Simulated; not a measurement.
# NaCrO2 (element-swapped structure): how the settings move a single-point run

How sensitive is a single-point run of NaCrO2 (element-swapped structure) to its settings? A reference run comes first, then four runs with altered input.

Method: reference: DFT PBE, plane waves, PAW, scalar-relativistic, no spin polarisation.

## 1. The starting structure

Symmetry: R-3m, No. 166, trigonal system. Conventional cell: a = 3.035 Å, b = 3.035 Å, c = 15.599 Å, α = 90.00°, β = 90.00°, γ = 120.00°. Na (site symmetry -3m) has 6 O at 2.30 Å as nearest neighbours. Cr (site symmetry -3m) is surrounded by 6 O at 2.08 Å. Around O (site symmetry 3m) lie 3 Cr at 2.08 Å and 3 Na at 2.30 Å.

Structure file:

```
CELL_PARAMETERS angstrom
3.03543 0.00000 0.00000
-1.51771 2.62876 0.00000
0.00000 -1.75250 5.19965
ATOMIC_POSITIONS crystal
Na 0.50000 0.00000 0.50000
Cr 0.00000 0.00000 0.00000
O 0.26200 0.52400 0.78600
O 0.73800 0.47600 0.21400
```

## 2. Reference

Contents of input.yaml:

```yaml
crystal:
  lattice:
    - [3.035423, 0.0, 0.0]
    - [-1.517712, 2.628757, 0.0]
    - [0.0, -1.752502, 5.199653]
  atoms:
    - { symbol: Na, position: [0.5, 0.0, 0.5] }
    - { symbol: Cr, position: [0.0, 0.0, 0.0] }
    - { symbol: O, position: [0.262, 0.524, 0.786] }
    - { symbol: O, position: [0.738, 0.476, 0.214] }
  symmetry: { tolerance: 0.0003 }
kpoints:
  mp_grid: { grid: [7, 7, 7], shift: [0, 0, 0] }
magnetization:
  spin_polarized: false
scf:
  occupations: { method: fermi_dirac, width: 0.0244 }
hamiltonian:
  pseudopotentials: { kind: paw }
  xc: pbe
basis:
  ecutwfc: 420
output:
  forces: true
  stress: true
  eigenvalues: true
  write_density: true
  write_potential: true
  elf: true
  volumetric_format: npy
```

Launch:

```sh
dft run input.yaml --threads 1 --pin off --max-ram 2560MiB --backend cpu --events-out ev --progress --plain --runs-dir out
```

## 3. Changed: occupations.method tetrahedron_uncorrected, scf.algorithm density_mixing, width left out

input.yaml, as its differences from that of step 2:

```diff
@@ -16,3 +16,4 @@
 scf:
-  occupations: { method: fermi_dirac, width: 0.0244 }
+  occupations: { method: tetrahedron_uncorrected }
+  algorithm: density_mixing
 hamiltonian:
@@ -26,5 +27 @@
   eigenvalues: true
-  write_density: true
-  write_potential: true
-  elf: true
-  volumetric_format: npy
```

## 4. Variant: mp_grid.grid [9, 9, 9]

input.yaml, as its differences from that of step 2:

```diff
@@ -12,3 +12,3 @@
 kpoints:
-  mp_grid: { grid: [7, 7, 7], shift: [0, 0, 0] }
+  mp_grid: { grid: [9, 9, 9], shift: [0, 0, 0] }
 magnetization:
@@ -26,5 +26 @@
   eigenvalues: true
-  write_density: true
-  write_potential: true
-  elf: true
-  volumetric_format: npy
```

## 5. Changed: scf.algorithm density_mixing, ecutrho_ratio 8

input.yaml, as its differences from that of step 2:

```diff
@@ -17,2 +17,3 @@
   occupations: { method: fermi_dirac, width: 0.0244 }
+  algorithm: density_mixing
 hamiltonian:
@@ -22,2 +23,3 @@
   ecutwfc: 420
+  ecutrho_ratio: 8
 output:
@@ -26,5 +28 @@
   eigenvalues: true
-  write_density: true
-  write_potential: true
-  elf: true
-  volumetric_format: npy
```

## 6. Changed: occupations.method tetrahedron, width left out

input.yaml, as its differences from that of step 2:

```diff
@@ -16,3 +16,3 @@
 scf:
-  occupations: { method: fermi_dirac, width: 0.0244 }
+  occupations: { method: tetrahedron }
 hamiltonian:
@@ -26,5 +26 @@
   eigenvalues: true
-  write_density: true
-  write_potential: true
-  elf: true
-  volumetric_format: npy
```

Q: Predict the outcome of this session. Wanted: for each run, ending; energy change; pressure; gap; force.

The runs gave:

```csv
run,ending,energy change,pressure (GPa),gap (eV),force (eV/Å),cycles,time
reference,converged,0,-11.6,0.00,1.18,7,2.7 s
"1: occupations.method tetrahedron_uncorrected, scf.algorithm density_mixing, width left out",converged,+1.7 meV/atom (σ→0),-11.6,0.00,1.19,9,2.4 s
"2: mp_grid.grid [9, 9, 9]",converged,-1.1 meV/atom,-11.7,0.00,1.14,6,3.8 s
"3: scf.algorithm density_mixing, ecutrho_ratio 8",converged,0.0 meV/atom,-11.6,0.00,1.18,7,2.4 s
"4: occupations.method tetrahedron, width left out",converged,-0.5 meV/atom (σ→0),-11.6,0.00,1.18,9,2.4 s
```

Times don't compare one to one where runs were asked for different outputs or read a saved state (see the inputs); cycles may leave out searches for a lower state.

Residual by cycle in the longest SCF loop of each run; runs are numbered as in the table. The quantity is the density residual dr2, in eV.

```csv
cycle,reference,run 1,run 2,run 3,run 4
1,0.00399,0.00473,0.00245,0.00398,0.00352
2,0.00117,0.00173,5.9e-4,0.00117,0.00143
3,9.8e-4,4.9e-4,0.00114,9.8e-4,7.3e-4
4,2.5e-4,6.8e-5,2.6e-5,2.6e-4,7.6e-5
5,1.6e-5,2.4e-5,1.1e-6,1.4e-5,1.9e-5
6,7.7e-7,4.5e-6,5.7e-8,6.4e-7,4.3e-6
7,8.0e-9,9.2e-7,-,6.6e-9,1.3e-6
8,-,1.7e-7,-,-,2.2e-7
9,-,3.6e-9,-,-,8.1e-9
```

The pressure spans -11.7 to -11.6 GPa over the reference and the converged variants. The reference has no spin polarisation; with Cr present, a magnetic state may lie lower.

Caveats on the reference run: its mesh is coarse for a cell with so small a gap or none; the structure is made up and not relaxed.

Timing: 5 timed runs behind this (inputs of 4 atoms) took 2.4 to 3.8 s of wall time each (median 2.4 s), on one thread of Arm Neoverse V2. The hosts were shared, and the program was a development build.
